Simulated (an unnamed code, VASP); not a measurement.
# Si54H16O7F2 (HO:Si(111) with 2 of its OH changed to F): VASP beside the unnamed code, part 2 of 3

Wanted: the spread between two codes on one cell, functional and k mesh. The cell is taken from a series of runs on this material, whose earlier steps may have relaxed, scaled, displaced or heated it; both programs get it as it stands.

VASP 6.6.1 and the unnamed code.

So far: The starting structure; VASP: single point, RPBE with D3(BJ), pair 1; the unnamed code: single point, RPBE with D3(BJ), pair 1.

## Step 4: Comparison

Known differences besides the potentials themselves: the cutoff is 420 eV in the unnamed code and 520 eV in VASP (PREC = Accurate, projectors in real space); the unnamed code makes its cores anew for this functional, VASP keeps those of its PBE data sets. Total energies have different zeros and are not compared.

The two programs side by side:

| quantity | unnamed code | VASP | difference |
| --- | --- | --- | --- |
| gap on the k mesh (eV) | 1.110 | 1.108 | +0.002 |

Forces on 10 of the 79 atoms, those with the largest forces and the largest differences (eV/Å; atoms numbered as in POSCAR):

| atom | unnamed code x, y, z | VASP x, y, z |
| --- | --- | --- |
| Si1 | -0.005, 0.002, 1.075 | -0.005, 0.002, 1.066 |
| Si7 | -0.012, 0.004, 1.102 | -0.012, 0.004, 1.094 |
| Si13 | 0.004, -0.008, 1.089 | 0.004, -0.008, 1.080 |
| Si19 | 0.010, 0.002, 1.088 | 0.010, 0.002, 1.079 |
| Si30 | -0.008, 0.005, -0.472 | -0.018, 0.013, -0.627 |
| Si31 | -0.013, 0.006, 1.086 | -0.013, 0.006, 1.078 |
| Si37 | -0.009, 0.008, 1.101 | -0.009, 0.008, 1.093 |
| Si43 | 0.011, -0.005, 1.098 | 0.011, -0.006, 1.090 |
| Si54 | -0.007, 0.007, -0.469 | -0.019, 0.013, -0.624 |
| F78 | 0.007, -0.005, 0.187 | 0.016, -0.012, 0.329 |

The forces differ by 30 meV/Å r.m.s., which is 12.1 % of the r.m.s. force of 0.252 eV/Å (both taken over all components). A gap on the mesh is an upper bound, since the band edges may lie between its points. Where the cell holds vacuum, a pressure given here is an average over it and none of the material.

## Step 5: VASP: single point, RPBE with D3(BJ), pair 2

A single point takes one fixed geometry, so differences don't come from the geometry; what else differs is listed under the comparison. This pair takes another composition, Si18H5O2F, with 78 atoms.

The input, INCAR:

```
SYSTEM = Si18H5O2F
PREC = Accurate
ENCUT = 520
EDIFF = 1E-06
NELM = 120
ISMEAR = -1
SIGMA = 0.025
LREAL = Auto
ALGO = Normal
GGA = RP
IVDW = 12
NBANDS = 200
LORBIT = 11
LWAVE = .FALSE.
LCHARG = .FALSE.
ISIF = 2
LASPH = .TRUE.
GGA_COMPAT = .FALSE.
EFERMI = MIDGAP
NCORE = 2
```

The input, POSCAR:

```
Si18H5O2F
1.0
   11.6036200000      0.0000000000      0.0000000000
   -5.8018100000     10.0490300000      0.0000000000
    0.0000000000      0.0000000000     26.7011300000
Si H O F
54 15 6 3
Direct
    0.0000000000      0.0000000000      0.0928800000
    0.2222200000      0.1111100000      0.1224500000
    0.2221000000      0.1107600000      0.2096500000
    0.1113400000      0.2220400000      0.2380500000
    0.1102400000      0.2214000000      0.3259900000
    0.0016100000      0.9989300000      0.3542200000
    0.0000000000      0.3333300000      0.0928800000
    0.2222200000      0.4444400000      0.1224500000
    0.2222800000      0.4443600000      0.2098700000
    0.1112000000      0.5553600000      0.2383000000
    0.1098600000      0.5543300000      0.3263000000
    0.9989800000      0.3316300000      0.3543200000
    0.0000000000      0.6666700000      0.0928800000
    0.2222200000      0.7777800000      0.1224500000
    0.2225100000      0.7774500000      0.2098200000
    0.1111700000      0.8884300000      0.2377500000
    0.1109100000      0.8877300000      0.3254200000
    0.9991200000      0.6655700000      0.3540100000
    0.3333300000      0.0000000000      0.0928800000
    0.5555600000      0.1111100000      0.1224500000
    0.5556200000      0.1106100000      0.2095400000
    0.4446900000      0.2220800000      0.2370300000
    0.4446400000      0.2211600000      0.3244500000
    0.3328100000      0.9998800000      0.3540200000
    0.3333300000      0.3333300000      0.0928800000
    0.5555600000      0.4444400000      0.1224500000
    0.5555300000      0.4444700000      0.2095300000
    0.4446600000      0.5555700000      0.2380600000
    0.4441700000      0.5558300000      0.3261600000
    0.3339600000      0.3320900000      0.3522500000
    0.3333300000      0.6666700000      0.0928800000
    0.5555600000      0.7777800000      0.1224500000
    0.5557700000      0.7780200000      0.2099700000
    0.4444900000      0.8888800000      0.2384000000
    0.4449100000      0.8899100000      0.3263800000
    0.3326600000      0.6670700000      0.3535000000
    0.6666700000      0.0000000000      0.0928800000
    0.8888900000      0.1111100000      0.1224500000
    0.8890400000      0.1107200000      0.2097900000
    0.7778700000      0.2220500000      0.2373800000
    0.7778400000      0.2218600000      0.3248000000
    0.6673300000      0.0009400000      0.3545700000
    0.6666700000      0.3333300000      0.0928800000
    0.8888900000      0.4444400000      0.1224500000
    0.8893700000      0.4442900000      0.2095500000
    0.7778500000      0.5551500000      0.2371500000
    0.7777700000      0.5544000000      0.3246400000
    0.6668300000      0.3318100000      0.3531500000
    0.6666700000      0.6666700000      0.0928800000
    0.8888900000      0.7777800000      0.1224500000
    0.8888700000      0.7777900000      0.2097300000
    0.7779200000      0.8887000000      0.2385300000
    0.7783900000      0.8900100000      0.3266800000
    0.6677300000      0.6659900000      0.3524800000
    0.0000000000      0.0000000000      0.0374500000
    0.9768200000      0.0371200000      0.4361900000
    0.0000000000      0.3333300000      0.0374500000
    0.9653300000      0.3670300000      0.4353300000
    0.0000000000      0.6666700000      0.0374500000
    0.9693500000      0.7091900000      0.4345900000
    0.3333300000      0.0000000000      0.0374500000
    0.2774800000      0.0190700000      0.4340100000
    0.3333300000      0.3333300000      0.0374500000
    0.3333300000      0.6666700000      0.0374500000
    0.6666700000      0.0000000000      0.0374500000
    0.6292100000      0.0361800000      0.4349700000
    0.6666700000      0.3333300000      0.0374500000
    0.6268100000      0.3568400000      0.4351000000
    0.6666700000      0.6666700000      0.0374500000
    0.0134400000      0.9916900000      0.4169800000
    0.0025200000      0.3210000000      0.4169000000
    0.0010700000      0.6573400000      0.4168000000
    0.3391400000      0.9988100000      0.4168800000
    0.6759500000      0.9986700000      0.4172200000
    0.6740100000      0.3221700000      0.4159700000
    0.3397600000      0.3283000000      0.4136900000
    0.3338900000      0.6655600000      0.4146300000
    0.6716500000      0.6598600000      0.4139100000
```

The input, KPOINTS:

```
Automatic mesh
0
Gamma
1 1 1
0 0 0
```

PAW data sets: Si, H, O and F (PBE family, release 64).

Started as:

```bash
$ mpirun -np 8 vasp_gam
```

Numbers of over 12 decimals in the logs are rounded to 6 here.

What it wrote:

```text
[banner, memory and clock lines left out]
running    8 mpi-ranks, on    1 nodes
[...]
[... a notice as in an earlier step ...]

 LDA part: xc-table for (Slater+PW92), standard interpolation
 POSCAR, INCAR and KPOINTS ok, starting setup
[...]
entering main loop
       N       E                     dE             d eps       ncg     rms          rms(c)
DAV:   1     0.201067423741E+04    0.20107E+04   -0.11541E+05   400   0.115E+03
DAV:   2    -0.105384355937E+03   -0.21161E+04   -0.19976E+04   496   0.232E+02
DAV:   3    -0.389551008605E+03   -0.28417E+03   -0.27945E+03   520   0.852E+01
DAV:   4    -0.401379577499E+03   -0.11829E+02   -0.11772E+02   488   0.195E+01
[...]
DAV:  31    -0.382976989494E+03   -0.33920E-05   -0.10235E-07   312   0.668E-04    0.386E-04
DAV:  32    -0.382976991196E+03   -0.17015E-05   -0.43840E-08   296   0.507E-04    0.171E-04
DAV:  33    -0.382976992167E+03   -0.97111E-06   -0.10880E-08   296   0.262E-04
   1 F= -.44242182E+03 E0= -.44242182E+03  d E =-.847242E-09
```

OUTCAR, selected parts (step 5):

```text
  FREE ENERGIE OF THE ION-ELECTRON SYSTEM (eV)
  ---------------------------------------------------
  free  energy   TOTEN  =      -442.4218234851 eV

  energy  without entropy=     -442.4218234843  energy(sigma->0) =     -442.42182348

[... 1 part as in an earlier step ...]
```

## Step 6: unnamed code: single point, RPBE with D3(BJ), pair 2

The same cell, functional, mesh and smearing now go to the unnamed code, which takes its cutoff from its data sets.

The cell is taken from a series of runs on this material, whose earlier steps may have relaxed, scaled, displaced or heated it; both programs get it as it stands.

The input, input.yaml:

```yaml
crystal:
  lattice:
    - [11.60362, 0.0, 0.0]
    - [-5.80181, 10.04903, 0.0]
    - [0.0, 0.0, 26.70113]
  atoms:
    - { symbol: Si, position: [0.0, 0.0, 0.09288] }
    - { symbol: Si, position: [0.22222, 0.11111, 0.12245] }
    - { symbol: Si, position: [0.2221, 0.11076, 0.20965] }
    - { symbol: Si, position: [0.11134, 0.22204, 0.23805] }
    - { symbol: Si, position: [0.11024, 0.2214, 0.32599] }
    - { symbol: Si, position: [0.00161, 0.99893, 0.35422] }
    - { symbol: Si, position: [1.0, 0.33333, 0.09288] }
    - { symbol: Si, position: [0.22222, 0.44444, 0.12245] }
    - { symbol: Si, position: [0.22228, 0.44436, 0.20987] }
    - { symbol: Si, position: [0.1112, 0.55536, 0.2383] }
    - { symbol: Si, position: [0.10986, 0.55433, 0.3263] }
    - { symbol: Si, position: [0.99898, 0.33163, 0.35432] }
    - { symbol: Si, position: [1.0, 0.66667, 0.09288] }
    - { symbol: Si, position: [0.22222, 0.77778, 0.12245] }
    - { symbol: Si, position: [0.22251, 0.77745, 0.20982] }
    - { symbol: Si, position: [0.11117, 0.88843, 0.23775] }
    - { symbol: Si, position: [0.11091, 0.88773, 0.32542] }
    - { symbol: Si, position: [0.99912, 0.66557, 0.35401] }
    - { symbol: Si, position: [0.33333, 0.0, 0.09288] }
    - { symbol: Si, position: [0.55556, 0.11111, 0.12245] }
    - { symbol: Si, position: [0.55562, 0.11061, 0.20954] }
    - { symbol: Si, position: [0.44469, 0.22208, 0.23703] }
    - { symbol: Si, position: [0.44464, 0.22116, 0.32445] }
    - { symbol: Si, position: [0.33281, 0.99988, 0.35402] }
    - { symbol: Si, position: [0.33333, 0.33333, 0.09288] }
    - { symbol: Si, position: [0.55556, 0.44444, 0.12245] }
    - { symbol: Si, position: [0.55553, 0.44447, 0.20953] }
    - { symbol: Si, position: [0.44466, 0.55557, 0.23806] }
    - { symbol: Si, position: [0.44417, 0.55583, 0.32616] }
    - { symbol: Si, position: [0.33396, 0.33209, 0.35225] }
    - { symbol: Si, position: [0.33333, 0.66667, 0.09288] }
    - { symbol: Si, position: [0.55556, 0.77778, 0.12245] }
    - { symbol: Si, position: [0.55577, 0.77802, 0.20997] }
    - { symbol: Si, position: [0.44449, 0.88888, 0.2384] }
    - { symbol: Si, position: [0.44491, 0.88991, 0.32638] }
    - { symbol: Si, position: [0.33266, 0.66707, 0.3535] }
    - { symbol: Si, position: [0.66667, 0.0, 0.09288] }
    - { symbol: Si, position: [0.88889, 0.11111, 0.12245] }
    - { symbol: Si, position: [0.88904, 0.11072, 0.20979] }
    - { symbol: Si, position: [0.77787, 0.22205, 0.23738] }
    - { symbol: Si, position: [0.77784, 0.22186, 0.3248] }
    - { symbol: Si, position: [0.66733, 0.00094, 0.35457] }
    - { symbol: Si, position: [0.66667, 0.33333, 0.09288] }
    - { symbol: Si, position: [0.88889, 0.44444, 0.12245] }
    - { symbol: Si, position: [0.88937, 0.44429, 0.20955] }
    - { symbol: Si, position: [0.77785, 0.55515, 0.23715] }
    - { symbol: Si, position: [0.77777, 0.5544, 0.32464] }
    - { symbol: Si, position: [0.66683, 0.33181, 0.35315] }
    - { symbol: Si, position: [0.66667, 0.66667, 0.09288] }
    - { symbol: Si, position: [0.88889, 0.77778, 0.12245] }
    - { symbol: Si, position: [0.88887, 0.77779, 0.20973] }
    - { symbol: Si, position: [0.77792, 0.8887, 0.23853] }
    - { symbol: Si, position: [0.77839, 0.89001, 0.32668] }
    - { symbol: Si, position: [0.66773, 0.66599, 0.35248] }
    - { symbol: H, position: [0.0, 0.0, 0.03745] }
    - { symbol: O, position: [0.01344, 0.99169, 0.41698] }
    - { symbol: H, position: [0.97682, 0.03712, 0.43619] }
    - { symbol: H, position: [1.0, 0.33333, 0.03745] }
    - { symbol: O, position: [0.00252, 0.321, 0.4169] }
    - { symbol: H, position: [0.96533, 0.36703, 0.43533] }
    - { symbol: H, position: [1.0, 0.66667, 0.03745] }
    - { symbol: O, position: [0.00107, 0.65734, 0.4168] }
    - { symbol: H, position: [0.96935, 0.70919, 0.43459] }
    - { symbol: H, position: [0.33333, 0.0, 0.03745] }
    - { symbol: O, position: [0.33914, 0.99881, 0.41688] }
    - { symbol: H, position: [0.27748, 0.01907, 0.43401] }
    - { symbol: H, position: [0.33333, 0.33333, 0.03745] }
    - { symbol: F, position: [0.33976, 0.3283, 0.41369] }
    - { symbol: H, position: [0.33333, 0.66667, 0.03745] }
    - { symbol: F, position: [0.33389, 0.66556, 0.41463] }
    - { symbol: H, position: [0.66667, 0.0, 0.03745] }
    - { symbol: O, position: [0.67595, 0.99867, 0.41722] }
    - { symbol: H, position: [0.62921, 0.03618, 0.43497] }
    - { symbol: H, position: [0.66667, 0.33333, 0.03745] }
    - { symbol: O, position: [0.67401, 0.32217, 0.41597] }
    - { symbol: H, position: [0.62681, 0.35684, 0.4351] }
    - { symbol: H, position: [0.66667, 0.66667, 0.03745] }
    - { symbol: F, position: [0.67165, 0.65986, 0.41391] }
kpoints:
  mp_grid: { grid: [1, 1, 1] }
hamiltonian:
  xc: rpbe
  dispersion: d3bj
scf:
  occupations: { method: fermi_dirac, width: 0.025 }
output:
  forces: true
```

Started as:

```bash
$ dft run input.yaml --threads 6 --pin off --max-ram 102400MiB --backend cuda --events-out ev --progress --plain --runs-dir out
```

What it wrote:

```text
[...]
GPU FFT provider: cuFFT
GPU libraries: cuBLAS 13.8.2, cuFFT 12.4.0, cuSOLVER 12.3.4
Crystal: 78 atoms, lattice volume = 3113.489 Å³
Basis set: ecut = 420 eV, 60827 PW (Γ), exchange–correlation on 160×160×360 points (8 copies of the dense FFT grid, shifted against one another)
Bands: 222, of which v1, the nominal top of the filled ones, is band 144 counted from 1 (143 counted from 0)
Symmetry: 1 space group operations
[...]
atom   5  Si    -0.00849875    -0.01444397    -0.15222811
  atom   6  Si    -0.03108849     0.03252008    -0.42605669
  atom   7  Si    -0.01182145     0.00559081     1.09045275
  atom   8  Si     0.00367738     0.00341282    -0.25008010
[...]
atom  75  O      0.02192038    -0.01728658     0.17827092
  atom  76  H      0.01663408    -0.00121466    -0.07768989
  atom  77  H     -0.00384012     0.00347866    -0.36147273
  atom  78  F      0.00146882     0.00016945     0.18262386
  max |Σ_I F_I| component: 6.23e-5 eV/Å
[key lines of the parts left out:]
SCF converged after 10 iterations
Free energy (F): -40643.469229 eV
Fermi energy:    -0.035719 eV
```

Wall time 5.6 s (1 × NVIDIA H100 80GB HBM3 with 6 threads of AMD EPYC 7R13 (Zen 3), shared host); peak memory 1.5 GiB.

## Step 7: Side by side

Both answers:

| quantity | unnamed code | VASP | difference |
| --- | --- | --- | --- |
| gap on the k mesh (eV) | 1.123 | 1.121 | +0.002 |

Forces on 10 of the 78 atoms, those with the largest forces and the largest differences (eV/Å; atoms numbered as in POSCAR):

| atom | unnamed code x, y, z | VASP x, y, z |
| --- | --- | --- |
| Si7 | -0.012, 0.006, 1.090 | -0.012, 0.006, 1.082 |
| Si13 | 0.000, -0.008, 1.090 | 0.000, -0.008, 1.082 |
| Si19 | 0.003, 0.007, 1.086 | 0.004, 0.007, 1.077 |
| Si25 | 0.008, 0.000, 1.082 | 0.008, 0.000, 1.074 |
| Si30 | -0.005, -0.003, -0.469 | -0.015, 0.001, -0.626 |
| Si31 | -0.009, 0.002, 1.087 | -0.009, 0.002, 1.079 |
| Si36 | -0.006, -0.004, -0.473 | -0.009, -0.003, -0.639 |
| Si37 | -0.009, 0.008, 1.084 | -0.009, 0.008, 1.076 |
| Si43 | 0.000, 0.000, 1.106 | 0.000, 0.000, 1.097 |
| Si54 | 0.002, -0.005, -0.468 | -0.008, 0.003, -0.624 |

The forces differ by 33 meV/Å r.m.s., which is 12.8 % of the r.m.s. force of 0.256 eV/Å (both taken over all components). A gap on the mesh is an upper bound, since the band edges may lie between its points. Where the cell holds vacuum, a pressure given here is an average over it and none of the material.

## Step 8: unnamed code: single point, RPBE with D3(BJ), pair 3

A single point takes one fixed geometry, so differences don't come from the geometry; what else differs is listed under the comparison. This pair takes another composition, Si54H14O5F4, with 77 atoms.

The cell is taken from a series of runs on this material, whose earlier steps may have relaxed, scaled, displaced or heated it; both programs get it as it stands.

The input, input.yaml:

```yaml
crystal:
  lattice:
    - [11.60362, 0.0, 0.0]
    - [-5.80181, 10.04903, 0.0]
    - [0.0, 0.0, 26.70113]
  atoms:
    - { symbol: Si, position: [0.0, 0.0, 0.09288] }
    - { symbol: Si, position: [0.22222, 0.11111, 0.12245] }
    - { symbol: Si, position: [0.22192, 0.11068, 0.20975] }
    - { symbol: Si, position: [0.11101, 0.22201, 0.23801] }
    - { symbol: Si, position: [0.10969, 0.22122, 0.32586] }
    - { symbol: Si, position: [0.00103, 0.99902, 0.3544] }
    - { symbol: Si, position: [1.0, 0.33333, 0.09288] }
    - { symbol: Si, position: [0.22222, 0.44444, 0.12245] }
    - { symbol: Si, position: [0.22246, 0.44431, 0.20985] }
    - { symbol: Si, position: [0.11125, 0.55553, 0.23775] }
    - { symbol: Si, position: [0.11048, 0.55473, 0.32548] }
    - { symbol: Si, position: [0.00012, 0.33309, 0.3543] }
    - { symbol: Si, position: [1.0, 0.66667, 0.09288] }
    - { symbol: Si, position: [0.22222, 0.77778, 0.12245] }
    - { symbol: Si, position: [0.22219, 0.77775, 0.2097] }
    - { symbol: Si, position: [0.11134, 0.88868, 0.23836] }
    - { symbol: Si, position: [0.11165, 0.88825, 0.32633] }
    - { symbol: Si, position: [0.99999, 0.66516, 0.35415] }
    - { symbol: Si, position: [0.33333, 0.0, 0.09288] }
    - { symbol: Si, position: [0.55556, 0.11111, 0.12245] }
    - { symbol: Si, position: [0.55581, 0.11098, 0.20957] }
    - { symbol: Si, position: [0.44455, 0.22215, 0.23724] }
    - { symbol: Si, position: [0.44391, 0.22115, 0.32482] }
    - { symbol: Si, position: [0.33476, 0.99981, 0.35411] }
    - { symbol: Si, position: [0.33333, 0.33333, 0.09288] }
    - { symbol: Si, position: [0.55556, 0.44444, 0.12245] }
    - { symbol: Si, position: [0.55546, 0.44454, 0.20961] }
    - { symbol: Si, position: [0.44459, 0.55543, 0.23843] }
    - { symbol: Si, position: [0.44446, 0.55549, 0.32671] }
    - { symbol: Si, position: [0.33264, 0.33163, 0.35278] }
    - { symbol: Si, position: [0.33333, 0.66667, 0.09288] }
    - { symbol: Si, position: [0.55556, 0.77778, 0.12245] }
    - { symbol: Si, position: [0.55575, 0.77756, 0.20984] }
    - { symbol: Si, position: [0.44446, 0.88873, 0.23766] }
    - { symbol: Si, position: [0.44512, 0.88936, 0.32534] }
    - { symbol: Si, position: [0.33277, 0.66719, 0.35314] }
    - { symbol: Si, position: [0.66667, 0.0, 0.09288] }
    - { symbol: Si, position: [0.88889, 0.11111, 0.12245] }
    - { symbol: Si, position: [0.88892, 0.11109, 0.20968] }
    - { symbol: Si, position: [0.77784, 0.22216, 0.23772] }
    - { symbol: Si, position: [0.77814, 0.22171, 0.32539] }
    - { symbol: Si, position: [0.66659, 0.99971, 0.3543] }
    - { symbol: Si, position: [0.66667, 0.33333, 0.09288] }
    - { symbol: Si, position: [0.88889, 0.44444, 0.12245] }
    - { symbol: Si, position: [0.88905, 0.4442, 0.20958] }
    - { symbol: Si, position: [0.77786, 0.55548, 0.23721] }
    - { symbol: Si, position: [0.77876, 0.55602, 0.32476] }
    - { symbol: Si, position: [0.66676, 0.33323, 0.35192] }
    - { symbol: Si, position: [0.66667, 0.66667, 0.09288] }
    - { symbol: Si, position: [0.88889, 0.77778, 0.12245] }
    - { symbol: Si, position: [0.88934, 0.77814, 0.20976] }
    - { symbol: Si, position: [0.77802, 0.88903, 0.23806] }
    - { symbol: Si, position: [0.77874, 0.89031, 0.32593] }
    - { symbol: Si, position: [0.66832, 0.66729, 0.35278] }
    - { symbol: H, position: [0.0, 0.0, 0.03745] }
    - { symbol: O, position: [0.00942, 0.99088, 0.4171] }
    - { symbol: H, position: [0.96854, 0.03276, 0.43597] }
    - { symbol: H, position: [1.0, 0.33333, 0.03745] }
    - { symbol: O, position: [0.00648, 0.32683, 0.41689] }
    - { symbol: H, position: [0.98728, 0.38763, 0.43519] }
    - { symbol: H, position: [1.0, 0.66667, 0.03745] }
    - { symbol: O, position: [0.0011, 0.65095, 0.41669] }
    - { symbol: H, position: [0.96112, 0.6936, 0.43557] }
    - { symbol: H, position: [0.33333, 0.0, 0.03745] }
    - { symbol: O, position: [0.34922, 0.99862, 0.41666] }
    - { symbol: H, position: [0.30606, 0.03796, 0.4356] }
    - { symbol: H, position: [0.33333, 0.33333, 0.03745] }
    - { symbol: F, position: [0.33304, 0.32531, 0.41403] }
    - { symbol: H, position: [0.33333, 0.66667, 0.03745] }
    - { symbol: F, position: [0.33271, 0.66769, 0.4143] }
    - { symbol: H, position: [0.66667, 0.0, 0.03745] }
    - { symbol: O, position: [0.67229, 0.99335, 0.4169] }
    - { symbol: H, position: [0.60997, 0.0107, 0.43504] }
    - { symbol: H, position: [0.66667, 0.33333, 0.03745] }
    - { symbol: F, position: [0.66806, 0.33207, 0.41333] }
    - { symbol: H, position: [0.66667, 0.66667, 0.03745] }
    - { symbol: F, position: [0.67466, 0.66678, 0.41403] }
kpoints:
  mp_grid: { grid: [1, 1, 1] }
hamiltonian:
  xc: rpbe
  dispersion: d3bj
scf:
  occupations: { method: fermi_dirac, width: 0.025 }
output:
  forces: true
```

What it wrote:

```text
[...]
GPU FFT provider: cuFFT
GPU libraries: cuBLAS 13.8.2, cuFFT 12.4.0, cuSOLVER 12.3.4
Crystal: 77 atoms, lattice volume = 3113.489 Å³
Basis set: ecut = 420 eV, 60827 PW (Γ), exchange–correlation on 160×160×360 points (8 copies of the dense FFT grid, shifted against one another)
Bands: 221, of which v1, the nominal top of the filled ones, is band 144 counted from 1 (143 counted from 0)
Symmetry: 1 space group operations
[...]
atom   5  Si    -0.00785123    -0.01136908    -0.15958755
  atom   6  Si    -0.03147751     0.01717309    -0.43839594
  atom   7  Si    -0.01081633    -0.00161348     1.08895946
  atom   8  Si     0.01780046     0.00397709    -0.25250119
[...]
atom  74  H     -0.00362031     0.00239876    -0.35721553
  atom  75  F     -0.00044537     0.00184577     0.19659775
  atom  76  H      0.00470389     0.00273027    -0.35976642
  atom  77  F      0.00814562    -0.00257477     0.18948294
  max |Σ_I F_I| component: 1.56e-4 eV/Å
[key lines of the parts left out:]
SCF converged after 10 iterations
Free energy (F): -40868.837930 eV
Fermi energy:    -0.113661 eV
```

Elapsed: 5.7 s, on 1 × NVIDIA H100 80GB HBM3 with 6 threads of AMD EPYC 7R13 (Zen 3), shared host; peak memory 1.5 GiB.

(Part 2 of 3 ends here.)

[Lines on the potential files, build, host, timing and source positions are cut from VASP's logs without a mark.]

[Logs are printed without paths, hosts, clocks, repeated set-up lines and the standing remarks that a program may print on its own settings, such as how far it seeks lower states.]

[Hosts, paths, dates, database ids (printed as entryN), source tags and the programs' standing remarks are cut or masked in the printed files.]

[VASP runs that did not converge can be left out without a line of their own.]
